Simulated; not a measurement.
Levels of theory for NaH (honeycomb monolayer)

All numbers come from an electronic-structure code. (Calculated; spin-unpolarised; the phase may be known or hypothetical.)

A free-standing honeycomb monolayer of NaH, relaxed with r2SCAN. In-plane lattice: a = 3.727 Å, b = 3.727 Å, γ = 120.0°; thickness between the outer nuclei 0.00 Å. Around Na lie 3 H at 2.15 Å; around H lie 3 Na at 2.15 Å.

```yaml
crystal:
  lattice:
    - [3.72710, 0.00000, 0.00000]
    - [-1.86355, 3.22776, 0.00000]
    - [0.00000, 0.00000, 24.60000]
  atoms:
    - { symbol: Na, position: [0.33333, 0.66667, 0.33333] }
    - { symbol: H, position: [0.66667, 0.33333, 0.33333] }
```
Periodic in the plane only; c spans the vacuum.

Relaxed lattice by functional, symmetry kept:
```
functional   k mesh  a (Å)  thickness (Å)
       PBE  12×12×1  3.727           0.00
    r2SCAN  12×12×1  3.727           0.00
    PBEsol  12×12×1  3.712           0.00
       LDA  12×12×1  3.639           0.00
```

On this one geometry the levels give:
```
  level   k mesh  gap (eV)      kind  edges  least direct gap (eV)        rough cost
    LDA  12×12×1      3.25  indirect  K → Γ                   4.50   11 core-seconds
    PBE  12×12×1      3.32  indirect  K → Γ                   4.77   16 core-seconds
 r2SCAN  12×12×1      3.87  indirect  K → Γ                   5.39   30 core-seconds
  HSE06    6×6×1      4.18  indirect  K → Γ                   5.81  2.8 core-minutes
   PBE0    6×6×1      4.87  indirect  K → Γ                   6.55  2.7 core-minutes
r2SCAN0    6×6×1      5.20  indirect  K → Γ                   6.92    4 core-minutes
```
PBE: smearing of 0.02 eV; the others have fixed occupations.
Wave cutoffs: 420 eV, 500 eV (r2SCAN, r2SCAN0). Run but not listed, since they were read on a mesh alone, on too coarse a mesh, or into states of the vacuum: LC-ωPBE.
Costs come from shared machines and give only the order; PBE's includes the band path. The runs had 4 threads of Arm Neoverse N1 (shared host).

The HSE06 gap is indirect, 4.18 eV (K to Γ), below the direct gap of 5.81 eV at M.

r2SCAN covers 64 % of the step from PBE to HSE06, while HSE06 needs about 5 times r2SCAN's rough cost (on a coarser mesh). All these functionals give a gap of the same kind, indirect.

For some runs the program warns that the potential is rough where the density is thin, which bears on empty states near the vacuum.
